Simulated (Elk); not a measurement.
**Eigenvalues along a path: a virtual crystal with nuclear charges 41.50**

```
cell (Å)
  -1.5515 1.5515 1.5515
  1.5515 -1.5515 1.5515
  1.5515 1.5515 -1.5515
atom  nuclear charge  fractional position
  1  41.50  0.0000 0.0000 0.0000
```

This is a prototype cell at a chosen volume, and whether it is the ground state is a separate question.

All numbers are PBE results (scalar-relativistic) from Elk 11.2.3 (with local patches), with a Γ-centred 17×17×17 k mesh, Fermi–Dirac smearing of 0.082 eV, R·Kmax = 7.5, lmax = 8, sphere radii Z=41.50 2.41 bohr, no spin polarisation. Methods: all-electron APW+lo with Dirac cores.

Fractional nuclear charges stand for the mean of neighbouring elements (virtual-crystal approximation).

Elk's basis wasn't converged run by run.

Path points, in fractions of the reciprocal vectors: Γ (0.000, 0.000, 0.000), H (0.500, -0.500, 0.500), N (0.000, 0.000, 0.500), P (0.250, 0.250, 0.250). The distance column jumps between branches of the path. Levels in eV from the Fermi level; bands 5 to 10, counted from the lowest band of the run. The gap is zero.

```
# k(1/Å) point b5 b6 b7 b8 b9 b10
0.000 Γ -6.67 -0.49 -0.49 -0.49 2.90 2.90
0.202 - -6.42 -0.52 -0.52 -0.39 2.53 3.03
0.405 - -5.74 -0.52 -0.52 -0.06 1.57 3.39
0.607 - -4.75 -0.46 -0.46 0.32 0.46 3.90
0.810 - -3.72 -0.99 -0.20 -0.20 1.18 4.44
1.012 - -3.02 -2.21 0.32 0.32 2.04 4.98
1.215 - -3.27 -2.99 1.13 1.13 3.01 5.77
1.417 - -4.13 -3.60 2.23 2.23 4.02 7.01
1.620 - -4.75 -4.41 3.57 3.57 4.89 8.55
1.822 - -5.13 -5.03 4.98 4.98 5.51 9.96
2.025 H -5.26 -5.26 5.74 5.74 5.74 10.57
2.229 - -5.10 -5.05 4.74 4.92 5.78 10.51
2.434 - -4.69 -4.43 2.85 3.27 5.90 10.27
2.638 - -4.18 -3.43 0.98 1.79 6.08 9.67
2.843 - -3.98 -2.11 -0.62 1.14 6.29 8.58
3.048 - -4.33 -1.85 -0.52 1.59 6.47 7.05
3.252 - -4.79 -2.61 1.25 2.53 5.25 6.61
3.457 N -4.98 -2.86 2.71 3.04 3.79 6.66
3.661 - -4.88 -2.77 1.97 3.12 3.67 6.05
3.866 - -4.63 -2.50 0.68 2.87 3.44 4.65
4.070 - -4.51 -2.07 -0.45 2.48 3.06 3.21
4.275 - -4.94 -1.56 -0.83 1.61 2.21 3.03
4.479 - -5.75 -1.04 -0.66 0.48 2.29 2.94
4.684 - -6.42 -0.65 -0.52 -0.25 2.67 2.90
4.888 Γ -6.67 -0.49 -0.49 -0.49 2.90 2.90
5.095 - -6.42 -0.60 -0.60 -0.19 2.79 2.79
5.301 - -5.73 -0.97 -0.97 0.70 2.63 2.63
5.507 - -4.76 -1.52 -1.52 2.19 2.67 2.67
5.714 - -3.68 -2.05 -2.05 2.89 2.89 4.19
5.920 - -2.61 -2.41 -2.41 3.22 3.22 6.52
6.126 - -2.51 -2.51 -1.73 3.54 3.54 8.81
6.332 - -2.36 -2.36 -1.29 3.81 3.81 10.76
6.539 - -2.04 -2.04 -1.52 3.94 3.94 11.49
6.642 P -1.85 -1.85 -1.85 3.96 3.96 11.44
6.745 - -2.25 -1.67 -1.67 3.94 3.94 11.48
6.951 - -3.02 -1.41 -1.41 3.78 3.78 11.71
7.158 - -3.35 -1.46 -1.46 3.58 3.58 11.94
7.364 - -3.01 -1.95 -1.95 3.53 3.53 12.15
7.570 - -2.79 -2.79 -1.92 3.77 3.77 12.33
7.777 - -3.73 -3.73 -0.16 4.25 4.25 12.38
7.983 - -4.54 -4.54 2.09 4.87 4.87 11.68
8.189 - -5.07 -5.07 4.44 5.47 5.47 10.91
8.395 H -5.26 -5.26 5.74 5.74 5.74 10.57
10.149 P -1.85 -1.85 -1.85 3.96 3.96 11.44
10.250 - -2.14 -1.95 -1.50 3.93 3.96 11.49
10.453 - -2.62 -2.57 -0.63 3.71 3.92 11.17
10.655 - -3.59 -2.78 0.44 3.43 3.87 9.53
10.858 - -4.43 -2.86 1.60 3.20 3.82 7.97
11.060 - -4.92 -2.87 2.54 3.06 3.79 6.83
11.161 N -4.98 -2.86 2.71 3.04 3.79 6.66
```

Cost: the Elk run behind this took 14 s of wall time on one thread of Arm Neoverse V2. Launch command: `OMP_NUM_THREADS=1 elk`. The host was shared, so the time is rough.
